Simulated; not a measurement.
Strain and the gap of ZrSe2 (CdI2 type)

ZrSe2, CdI2 type, relaxed with r2SCAN+rVV10 in a PAW code. Space group P-3m1 (No. 164), trigonal; a = 3.788 Å, c = 6.180 Å in the conventional setting, 25.60 Å³ an atom. Zr has 6 Se at 2.69 Å; Se has 3 Zr at 2.69 Å.

The axes x, y and z are those of this cell:
```
CELL_PARAMETERS angstrom
3.78811 0.00000 0.00000
-1.89406 3.28060 0.00000
0.00000 0.00000 6.18006
ATOMIC_POSITIONS crystal
Zr 0.00000 0.00000 0.00000
Se 0.33333 0.66667 0.25381
Se 0.66667 0.33333 0.74619
```

Unstrained: The PBE gap is indirect, 0.306 eV (k = (-0.047, 0.021, 0) to L), below the direct gap of 1.052 eV at Γ. With r2SCAN the valence top lies at k = (-0.047, 0.021, 0) and the conduction bottom at L, 0.608 eV higher; the smallest vertical gap, at Γ, is 1.348 eV. With HSE06 the valence top lies at k = (-0.047, 0.021, 0) and the conduction bottom at L, 0.953 eV higher; the smallest vertical gap, at Γ, is 1.793 eV. Meshes: PBE 12×12×4, r2SCAN 12×12×4, HSE06 6×6×4. Strains are changes of length per length. After each strain the atoms were relaxed again with r2SCAN+rVV10 within the symmetry that the strain leaves, so tilts or polar shifts that break it weren't tested; points keep the names that they have in the unstrained zone. No spin polarisation and no zero-point or thermal motion.

Changes of the least gap in eV (an overlap counts as a negative gap):
```json
{"strain": "uniaxial -1.5 % along z", "volume change (%)": "-1.5", "space group": "P-3m1", "PBE": "-0.095", "r2SCAN": "-0.097", "HSE06": "-0.107"}
{"strain": "epitaxial +1.5 % in the xy plane, free normal strain -0.75 %", "volume change (%)": "+2.2", "space group": "P-3m1", "PBE": "+0.041", "r2SCAN": "+0.039", "HSE06": "+0.051"}
{"strain": "uniaxial -5.0 % along x", "volume change (%)": "-5.0", "space group": "C2/m", "PBE": "-0.602", "r2SCAN": "-0.624", "HSE06": "-0.693"}
{"strain": "isotropic -2.0 % on every length", "volume change (%)": "-5.9", "space group": "P-3m1", "PBE": "-0.264", "r2SCAN": "-0.270", "HSE06": "-0.309"}
{"strain": "epitaxial +5.0 % in the xy plane, free normal strain -2.50 %", "volume change (%)": "+7.5", "space group": "P-3m1", "PBE": "+0.141", "r2SCAN": "+0.133", "HSE06": "+0.174"}
```

Uniaxial -1.5 % along z, other directions held. HSE06: the gap goes from 0.953 to 0.846 eV (-0.107 eV); the edges go from (-0.047, 0.021, 0) → L to Γ → L. Stress change with PBE, compression positive: xx +0.17, yy +0.17, zz +0.60 GPa.

Epitaxial +1.5 % in the xy plane, free normal strain -0.75 %. HSE06: the gap goes from 0.953 to 1.004 eV (+0.051 eV); the edges go from (-0.047, 0.021, 0) → L to Γ → L. Stress change with PBE, compression positive: xx -1.82, yy -1.82, zz -0.15 GPa.

Uniaxial -5.0 % along x, other directions held. PBE: gap 0.31 before, none (overlap 0.30) after (eV); it has closed. r2SCAN: gap 0.61 before, none (overlap 0.02) after (eV); it has closed. HSE06: the gap goes from 0.953 to 0.260 eV (-0.693 eV); the L points, equivalent before, split by 190 meV, and the conduction bottom lies at those like (0, 1/2, 1/2); the edges go from (-0.047, 0.021, 0) → L to Γ → L. Stress change with PBE, compression positive: xx +6.01, yy +1.29, zz +0.79, yz -0.26 GPa.

Isotropic -2.0 % on every length. HSE06: the gap goes from 0.953 to 0.644 eV (-0.309 eV); the edges go from (-0.047, 0.021, 0) → L to Γ → L. Stress change with PBE, compression positive: xx +3.18, yy +3.18, zz +1.58 GPa.

Epitaxial +5.0 % in the xy plane, free normal strain -2.50 %. HSE06: the gap goes from 0.953 to 1.127 eV (+0.174 eV); the edges go from (-0.047, 0.021, 0) → L to Γ → L. Stress change with PBE, compression positive: xx -5.26, yy -5.26, zz -0.41 GPa.

The runs are scalar-relativistic, without spin-orbit coupling.

Overlapping bands make a metal at that level, for which these meshes are coarse; small forces, stresses and energy differences are uncertain. A small overlap in a semilocal functional can be an artefact that a hybrid or GW lifts.

Where an edge lies off the special points, it is a point of the mesh or the k point where a search put PBE's edge or least direct gap, reused for the other functionals, whose own edges may lie a little apart.

Coordinates of k points refer to the reciprocal vectors of the primitive cell of the runs.

The meshes of the hybrids are coarse, so their gaps aren't converged to the digits shown.

Wall times with 3 atoms in the input: PBE single point (6 runs), 6.2 to 11 s each; r2SCAN single point (6 runs), 11 to 25 s each; HSE06 single point (6 runs), 4 to 5.9 min each. They ran on 4 threads of Intel Xeon at 2.5 GHz (Skylake/Cascade Lake). Launch command: `dft run input.yaml --threads 4 --pin off --max-ram 4608MiB --backend cpu --events-out ev --progress --plain --runs-dir out`. This isn't a like-for-like benchmark. The hosts were shared with other jobs. The program was a development build.
